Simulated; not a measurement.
**Relaxing zinc (diamond)**

These are results of an electronic-structure code, DFT, revPBE, plane waves (420 eV) with PAW, scalar-relativistic, not measurements. (PAW data from PBE, frozen cores regenerated.)

k-point mesh 10×10×10, Fermi-Dirac smearing 0.1 eV, no spin polarisation. Cell and atoms relax.

Starting structure:

```yaml
crystal:
  lattice:
    - [0.0, 2.7383746181, 2.7383746181]
    - [2.7383746181, 0.0, 2.7383746181]
    - [2.7383746181, 2.7383746181, 0.0]
  atoms:
    - { symbol: Zn, position: [0.125, 0.125, 0.125] }
    - { symbol: Zn, position: [0.875, 0.875, 0.875] }
hamiltonian:
  xc: revpbe
  pseudopotentials:
    kind: paw
    paw:
      Zn: "pseudopotentials/Zn.paw"
basis:
  ecutwfc: 420
  fft_grid_basis: typed
kpoints:
  mp_grid: { grid: [10, 10, 10], shift: [0, 0, 0] }
magnetization:
  spin_polarized: false
scf:
  occupations: { method: fermi_dirac, width: 0.1 }
relax:
  max_steps: 60
  f_tol: 0.01
  cell: {}
```

What cell does the relaxation end in?

Fd-3m with a = 5.931 Å; 26.08 Å³ per atom against 20.53 at the start (27.0 %).

How much energy does the relaxation gain?

125.7 meV per atom.

Cost: the revPBE relaxation behind this (2 atoms in its input) took 8.4 s (wall time) on 2 threads of Arm Neoverse V1. The host was shared, and the program was a development build.
